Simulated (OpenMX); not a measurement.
Crystal: MoP.

```
Mo P
1.0
     3.51880    0.00000    0.00000
     0.00000    3.51880    0.00000
     0.00000    0.00000    2.54139
Mo P
1 1
Direct
  0.50000 0.50000 0.50000
  0.00000 0.00000 0.50000
```

The cell was built by a generator and needn't be a form met in nature.

Program: OpenMX 3.8.5. Alike in all runs: task single point; potentials or basis OpenMX 2013 PBE set, Mo7.0-s3p2d2, P7.0-s2p2d1f1, grid cutoff 400 Ry; no spin polarisation; cell as given; k mesh 7 × 7 × 7; smearing fermi-dirac 0.05 eV.

Problem. Order these runs on this cell by their pressure, lowest first.
A. level PBE
B. level PBE+D3
C. level PBE+D3(BJ)

Solution. C (-2.8 GPa), B (-0.3 GPa), A (3.0 GPa).

Caveats: the basis of atomic orbitals isn't converged, which shifts pressures, moduli and gaps; pairwise dispersion overbinds metals, which lowers pressure and volume (some runs).

Time and hardware: 3 timed runs behind this (inputs of 2 atoms) took 3.1 to 3.4 min of wall time each, on one thread of Intel Xeon 6975P-C (Granite Rapids). The hosts were shared with other jobs, which can slow a run.
